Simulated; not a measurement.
Method: DFT PBE, scalar-relativistic, plane waves, PAW. All cells share a 420 eV cutoff and Γ-centred k meshes spaced at most about 0.3 Å⁻¹ (about 0.25 or finer for metals, 2π included). Cells run with spin keep no moment; the others have no spin polarisation.

Each guess is relaxed in cell and atoms at zero pressure, on a coarse mesh first where it starts far from rest and then on a converged one. The steps can't lower the symmetry of the start, but it can rise. Energies are static (0 K, no zero-point motion).

Two unrelaxed guesses for ScGaTe3:

A.

```
Sc Ga Te
1.0
     4.57426    0.00000    0.00000
     0.00000    4.57426    0.00000
     0.00000    0.00000    7.97461
Sc Ga Te
1 1 3
Direct
  0.00000 0.00000 0.50000
  0.50000 0.50000 0.50000
  0.00000 0.00000 0.00000
  0.50000 0.50000 0.20929
  0.50000 0.50000 0.79071
```

B.

```
Sc Ga Te
1.0
     3.41991   -3.46119    0.00000
     3.41991    3.46119    0.00000
     0.00000    0.00000    4.87250
Sc Ga Te
1 1 3
Direct
  0.50000 0.50000 0.00000
  0.00000 0.00000 0.50000
  0.00000 0.00000 0.00000
  0.00000 0.50000 0.50000
  0.50000 0.00000 0.50000
```

Question: Do they relax into the same structure? If not, which is lower?

Answer: No. B ends lower, by 92 meV/atom. A: P4/mmm at 33.4 Å³/atom → P4/mmm at 27.9 Å³/atom; B: Cmmm at 23.1 Å³/atom → Cmmm at 31.7 Å³/atom. Counting Te atoms around Ga and Sc (those within 1.25 times the shortest such distance or 1.15 times the sum of covalent radii, 1.27 where that leaves under three; a plus sign parts nearer from farther groups; the shortest distance is added where it exceeds 1.18 times the sum of covalent radii), the end of A has Sc 8+2 from 3.8 Å, Ga 2 and the end of B has Sc 2, Ga 6. The end of B holds Te–Te chains (shortest 3.02 Å); in the end of A the shortest Te–Te distance is 3.37 Å, near bonding range too. End of A. Conventional cell: a = 3.925 Å, c = 9.051 Å. Sc is surrounded by 4 Ga at 2.78 Å, 8 Te at 3.81 Å, 4 Sc at 3.93 Å and 2 Te at 4.53 Å; Ga is surrounded by 2 Te at 2.61 Å and 4 Sc at 2.78 Å; around Te on a site of symmetry 4/mmm lie 8 Te at 3.37 Å; 1 more site not described. End of B. Conventional cell: a = 6.046 Å, b = 9.481 Å, c = 5.537 Å. Sc is surrounded by 2 Te at 3.02 Å; Ga has 6 Te at 2.77–2.81 Å; Te on a site of symmetry mmm is surrounded by 2 Ga at 2.77 Å and 2 Sc at 3.02 Å; 1 more site not described.

Ends held by symmetry can be saddle points. Neither end is the lowest form computed: that has space group P4/mmm (No. 123) and lies 0.42 eV/atom below the better end. These runs have no spin–orbit coupling, which can matter for Te. Some types were kept out of the candidates beforehand, so the set may lack a known form.
